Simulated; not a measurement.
**Structure search: one B₃Ru₅ candidate**

Level of theory: DFT PBE, scalar-relativistic, plane waves, PAW. Cutoff 420 eV, Gaussian smearing, Γ-centred meshes. Cell and atoms relax first on a coarse mesh, the cell is then made exact in the group found at 0.06 to 0.08 Å, and last on a converged mesh; the steps can't lower the symmetry of their start. No spin polarisation.

This trial cell of B₃Ru₅ was written down by chemical analogy (P-6m2, No. 187). Its size is a guess.

```
CELL_PARAMETERS angstrom
2.80000 0.00000 0.00000
-1.40000 2.42487 0.00000
0.00000 0.00000 12.60000
ATOMIC_POSITIONS crystal
B 0.00000 0.00000 0.50000
B 0.00000 0.00000 0.10900
B 0.00000 0.00000 0.89100
Ru 0.66667 0.33333 0.39100
Ru 0.66667 0.33333 0.60900
Ru 0.33333 0.66667 0.00000
Ru 0.33333 0.66667 0.78130
Ru 0.33333 0.66667 0.21870
```

Formation energies are uncorrected and refer to the elements' standard structures at the same level.

Question: What does it relax into?

Answer: The symmetry stays P-6m2 (No. 187). The volume per atom grows by 4.7 %, from 10.7 to 11.2 Å³. The shortest distance goes from 2.12 Å (B–Ru) to 2.15 Å (B–Ru). Conventional cell: a = 2.809 Å, c = 13.107 Å. B on a site of symmetry -6m2 is surrounded by 6 Ru at 2.17 Å; B on a site of symmetry 3m is surrounded by 6 Ru at 2.15–2.19 Å; Ru on a site of symmetry 3m is surrounded by 3 B at 2.17 Å; Ru on a site of symmetry -6m2 is surrounded by 6 B at 2.19 Å; Ru on a second site of symmetry 3m is surrounded by 3 B at 2.15 Å.

```
CELL_PARAMETERS angstrom
2.80931 0.00000 0.00000
-1.40465 2.43293 0.00000
0.00000 0.00000 13.10668
ATOMIC_POSITIONS crystal
B 0.00000 0.00000 0.50000
B 0.00000 0.00000 0.11194
B 0.00000 0.00000 0.88806
Ru 0.66667 0.33333 0.39037
Ru 0.66667 0.33333 0.60963
Ru 0.33333 0.66667 0.00000
Ru 0.33333 0.66667 0.78058
Ru 0.33333 0.66667 0.21942
```

Question: How does it come out in energy, and is it a metal?

Answer: The formation energy is −0.11 eV/atom. The gap on the 12×12×4 mesh of the 8-atom cell is 0 eV (a metal).

The last run used Gaussian smearing of 0.10 eV. A structure relaxed within its symmetry needn't be a true minimum. Another cell of the same search, in P-6m2, lies 91 meV/atom lower, so this cell isn't the stable form at this level.

Wall-clock times with 8 atoms in the input, where recorded: PBE single point, 26 s; PBE cell relaxation (3 runs), 37 s to 2.2 min each. They ran on one thread of Intel Xeon at 2.7 GHz. Launch command: `dft run input.yaml --threads 1 --pin off --max-ram 2560MiB --backend cpu --events-out ev --progress --plain --runs-dir out`. This isn't a like-for-like benchmark. The hosts were shared, and the program was a development build.
